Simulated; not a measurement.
Phonon dispersion of HoSb

Method: DFT PBE, scalar-relativistic, plane waves, PAW, and for the lanthanide a 4f-in-core norm-conserving potential. Settings: 690 eV plane-wave cutoff, Γ-centred 12×12×12 mesh, Gaussian smearing of 0.10 eV. No spin polarisation. Phonons by linear response, acoustic sum rule imposed.

The cell, relaxed at this level:
```
CELL_PARAMETERS angstrom
0.00000 3.08200 3.08200
3.08200 0.00000 3.08200
3.08200 3.08200 0.00000
ATOMIC_POSITIONS crystal
Ho 0.50000 0.50000 0.50000
Sb 0.00000 0.00000 0.00000
```

The cell has the rock salt type, in a space group that the part of the Crystallography Open Database at hand lists for this formula; it was reached from a generator's guess. In a metal, frequencies and elastic constants depend on the k mesh and the smearing, soft modes and shear constants most. Spin–orbit coupling is left out, which matters for heavy elements.

Force constants from linear response on a 4×4×4 q mesh.

Path: Γ–X–U | K–Γ–L–W–X. Only the points of the 4×4×4 mesh were computed; the rest is interpolation, which is rough on so few points. On the mesh no mode is imaginary. Distance along the path (Å⁻¹), then the branches (cm⁻¹, negative for imaginary):
```
0.000  0 0 0 137 137 137
0.127  13 13 30 138 138 138
0.255  24 24 57 139 139 139
0.382  32 32 80 137 140 140
0.510  38 38 96 132 140 140
0.637  43 43 99 131 139 139
0.764  48 48 85 136 136 139
0.892  52 52 68 134 134 145
1.019  53 53 60 134 134 148
1.064  53 54 60 134 134 148
1.109  55 56 60 133 135 148
1.155  57 59 60 133 136 148
1.200  60 60 64 132 138 147
1.245  60 63 68 132 140 147
1.290  60 66 74 131 141 147
1.335  60 70 79 130 142 147
1.380  59 74 85 129 143 146
1.380  59 74 85 129 143 146
1.515  57 84 102 124 141 146
1.650  53 89 114 120 135 145
1.785  49 84 110 121 138 144
1.920  43 72 94 125 143 144
2.055  36 58 74 130 141 147
2.191  26 40 52 134 139 144
2.326  14 21 27 136 138 140
2.461  0 0 0 137 137 137
2.571  15 15 21 137 137 139
2.682  30 30 41 136 136 144
2.792  44 44 60 134 134 150
2.902  56 56 76 132 132 154
3.013  67 67 92 128 128 155
3.123  76 76 107 124 124 152
3.233  84 84 120 120 120 145
3.344  87 87 118 118 129 139
3.434  86 87 116 119 130 139
3.524  84 86 112 120 133 140
3.614  80 84 108 122 136 142
3.704  75 79 106 124 139 143
3.794  69 72 104 125 142 144
3.884  64 65 104 127 144 145
3.974  60 60 104 128 145 145
4.064  58 58 104 129 145 145
4.128  58 59 102 130 144 146
4.192  57 59 96 131 143 146
4.256  56 60 88 133 141 147
4.319  55 60 79 134 139 147
4.383  54 60 69 134 137 147
4.447  54 60 61 134 135 148
4.510  53 55 60 134 134 148
4.574  53 53 60 134 134 148
```

The lanthanide is trivalent by construction, without f bands, f moments or other valences.

Time and hardware: the PBE phonon run behind this took 8.4 min (wall time) on 3 threads of AMD EPYC 9R45 (Zen 5), with a peak memory of 5.6 GiB. The command was `dft run input.yaml --threads 3 --pin off --max-ram 8448MiB --backend cpu --events-out ev --progress --plain --runs-dir out`. The host was shared with other jobs. The program was a development build.
